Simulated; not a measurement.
## Bi started on an In site in zincblende InP, 64 atoms, charge 0

All numbers come from an electronic-structure code (PAW, plane waves, no spin–orbit coupling) at the single k point (¼, ¼, ¼) without its symmetry partners. The atoms were relaxed with PBEsol in a fixed cell; other functionals are single points on those atoms unless said otherwise. The valence top and gap of the host come from its small cell on a dense mesh, with the band extrema sought between the mesh points, lined up by the mean potential, PBEsol gap 0.57 eV, HSE06 gap 1.44 eV.

Cell: a = 11.756 Å, b = 11.756 Å, c = 11.756 Å, α = 90.00°, β = 90.00°, γ = 90.00°.

Nearest atoms after relaxation, from the placed atom (for vacancies from the middle of the vacant sites): P at 2.71 Å, P at 2.73 Å, P at 2.74 Å, P at 2.74 Å.

Chemical potentials μ are those of reference phases of the elements at zero temperature by the same functional (the usual solids, diamond for C, grey Sn, and the molecules H2, N2, O2, F2, Cl2, Br2 and S8).

```
functional  E(defect) − E(host) − Σ nμ + q·E_VBM (eV)  monopole (eV)  alignment (eV)  formation energy at E_F = VBM (eV)  moment (μB)              wall time, shared host
    PBEsol                                       1.69           0.00            0.00                                1.69  0 (no spin)  4.5 s on NVIDIA GB200 (relaxation)
     HSE06                                       2.16           0.00            0.00                                2.16  0 (no spin)                29 s on NVIDIA GB200
```

HSE06 one-electron levels near the gap (the ten most localised at most), from the host's valence top:

```csv
level (eV),spin,filling,atoms sharing it,element of the atom with most weight
-0.19,both,2.00,47.6,spread
-0.19,both,2.00,47.6,spread
0.67,both,2.00,9.4,P
```

All elements are taken at their own reference at once; growth conditions shift these energies, within the limits that competing phases set.

One k point and a cell of this size can leave errors of several tenths of an eV in such numbers.

Bismuth on the indium site brings two more valence electrons than the atom it replaces, and in the neutral cell they fill a fairly localised level at 0.67 eV, near the middle of the HSE06 gap. The weight on phosphorus suggests an antibonding combination of Bi 6s with neighbouring P 3p orbitals, the usual picture for a group-15 atom on a cation site. Bismuth thus probably keeps its 6s pair and acts as Bi(III), rather than giving up all five electrons. The four nearest P atoms lie farther away than in the In–P bonds of the host, which fits both the large size of bismuth and the filled antibonding state; the data do not separate the two. The filled levels at -0.19 eV are spread out and look like host valence states.

The formation energy is positive with both functionals, and indium-poor conditions would favour this site by lowering the cost of removing indium. The deep filled level suggests a deep double donor rather than a shallow one, but without charged states the donor transition energies remain undetermined.
